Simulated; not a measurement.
AsBi as a puckered monolayer was relaxed with 5 functionals in a plane-wave code, cell and atoms free, the symmetry of the start kept (meshes: PBE 4×6×1, r2SCAN 6×6×1, PBEsol 6×6×1, LDA 6×6×1, HSE06 4×4×1). (Calculated; spin-unpolarised; the phase may be known or hypothetical.)

The HSE06 result:
```cif
data_structure
_symmetry_space_group_name_H-M 'P 1'
_symmetry_Int_Tables_number 1
_cell_length_a 4.6144
_cell_length_b 4.1856
_cell_length_c 28.7880
_cell_angle_alpha 90.000
_cell_angle_beta 90.000
_cell_angle_gamma 90.000
_cell_volume 556.01
loop_
_atom_site_label
_atom_site_type_symbol
_atom_site_fract_x
_atom_site_fract_y
_atom_site_fract_z
_atom_site_occupancy
As1 As 0.03112 0.00000 0.37163 1
Bi1 Bi 0.42721 0.50000 0.38063 1
Bi2 Bi 0.57279 0.50000 0.27937 1
As2 As 0.96888 0.00000 0.28836 1
```
Periodic in the plane only; c spans the vacuum.

The sheet's in-plane cell has a = 4.614 Å, b = 4.186 Å (γ = 90.0°), and its outermost atoms lie 2.92 Å apart along the normal. As has 1 As at 2.41 Å and 2 Bi at 2.79 Å; Bi has 2 As at 2.79 Å and 1 Bi at 2.99 Å.

Question: How does the cell change with LDA?

Answer: a = 4.439 Å, b = 4.127 Å; the area differs by -5.1 % from HSE06's. As is surrounded by 1 As at 2.40 Å and 2 Bi at 2.78 Å; Bi is surrounded by 2 As at 2.78 Å and 1 Bi at 3.00 Å.

Question: What lattice does PBE give?

Answer: a = 4.617 Å, b = 4.224 Å; the area differs by +1.0 % from HSE06's. Around As lie 1 As at 2.44 Å and 2 Bi at 2.84 Å; around Bi lie 2 As at 2.84 Å and 1 Bi at 3.04 Å.

Question: Held at the r2SCAN cell, what mean stress does PBE find, and does its sign point to its own minimum?

Answer: Not in every case. PBE +0.73 N/m, and its relaxed area is -0.5 % from r2SCAN's. Compression counts positive, so a positive stress asks for a larger cell. For PBE the signs differ: the stress is read with the atoms held, and they move too when that functional relaxes the cell.

One of the runs behind this, the PBE band structure (4 atoms in its input), needed 14 s (wall time) on 2 threads (processor not recorded). The command was `dft run input.yaml --threads 2 --pin off --max-ram 18432MiB --backend cpu --events-out ev --progress --plain --runs-dir out`. The program was a development build.
